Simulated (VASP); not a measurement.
Crystal: CrN.

```
Cr N
1.0
     2.89625    0.00000    0.00000
    -1.44812    2.50822    0.00000
     0.00000    0.00000    2.82659
Cr N
1 1
Direct
  0.00000 0.00000 0.00000
  0.66667 0.33333 0.50000
```

The cell comes from a database or a generator and needn't be the stable form of this composition.

Base run:

* Program: VASP 6.6.1
* Functional: LDA
* Potentials or basis: VASP PAW LDA potentials, release 64 (Cr_pv, N)
* Cutoff: 520 eV
* k mesh: 7 × 7 × 7
* Occupations: gaussian, width 0.05 eV
* Spin: collinear spin, ferromagnetic start
* Starting moments: [3.0, 0.0] μB
* Fixed moment: 4 μB

Its results: pressure -7.1 GPa; site moments Cr +3.33; N +0.29 μB.

Q: The run is repeated on the same cell with these changes: further incar settings from ALGO = Normal; EDIFF = 1e-06; NBANDS = 20 to ALGO = Normal; EDIFF = 1e-07; hubbard terms from none to Cr d U = 4 eV. What comes out?

A: Pressure -1.4 GPa; site moments Cr +3.57; N +0.14 μB.

Caveats: the total moment is fixed, so each spin has its own Fermi level; a cell with one magnetic atom can't hold antiferromagnetic order, which such compounds often take.

Wall times with 2 atoms in the input: LDA+U single point, 50 s; LDA single point, 73 s. They ran on one MPI rank of AMD EPYC 7571. Launch command: `mpirun -np 1 vasp_std > vasp.out`. This isn't a like-for-like benchmark. The hosts were shared with other jobs.
